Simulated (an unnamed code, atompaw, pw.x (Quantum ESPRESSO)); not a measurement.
# C: does the PAW (atompaw) potential hold in the solid?

```
Element                 : C (Z = 6)
Generator               : atompaw 4.2.0.5
Type                    : PAW
Functional              : PBE
Relativity              : scalar-relativistic
Frozen core             : [He]
Valence charge          : 4
Reference configuration : 2s2 2p2
Partial waves           : 2s (bound): rc 2.10 bohr; 2s channel at -0.35 Ry: rc 2.10 bohr; 2p (bound): rc 2.10 bohr; 2p channel at 0.15 Ry: rc 2.10 bohr; 3d channel at 0.4 Ry: rc 1.75 bohr
Local potential         : bessel scheme, radius 2.05 bohr
Core correction         : smooth core density matched at 1.20 bohr
Augmentation charge     : besselshape compensation charge, radius 1.90 bohr; PAW radius 2.10 bohr; waves and projectors: custom polynom vanderbiltortho
```

Crystal test: fcc C in pw.x 7.5, no spin, 18³ k-points, Fermi–Dirac smearing 0.01 Ry, cutoffs 40/400 Ry. The reference is all-electron LAPW (unnamed code) with the same functional, mesh and smearing; V0 and B0 come from Birch–Murnaghan fits to the pressures at five volumes. Errors are pseudo minus all-electron; Δ is the rms difference of the E(V) curves that follow from these fits, minima aligned, over ±6 % about the mean V0. Mesh and smearing are coarse, so the numbers serve the comparison and aren't converged zero-temperature values; the lattice is a test structure that the element need not adopt.

All-electron: a0 = 3.083 Å (V0 = 7.33 Å³/atom), B0 = 151.8 GPa.

**Question.** How far does the potential miss the all-electron equation of state?

**Answer.** mean pressure error (GPa): +2.83; a0 (Å): 3.103; a0 error (%): +0.63; B0 error (%): +0.8; Δ (meV/atom): 4.7. This is a poor potential for the solid.

```csv
V (Å³/atom),P all-electron (GPa),P pseudo (GPa)
7.083,5.44,8.89
7.270,1.19,4.29
7.456,-2.58,0.21
7.642,-5.94,-3.42
7.829,-8.92,-6.64
```

**Question.** At the middle volume, how do free energy and pressure move when the wave cutoff is lowered (ecutrho held at 400 Ry)?

**Answer.**

```tsv
cutoff (Ry)	shift of F (meV/atom)	shift of P (GPa)
18	+9.1	-0.36
24	+4.7	-0.36
32	+0.4	-0.07
```

The run at the middle volume (195 k-points, 6 iterations) took about 6.4 s on one core of a shared host (Intel(R) Xeon(R) Platinum 8488C, 192 threads, 744 GiB, load 88).
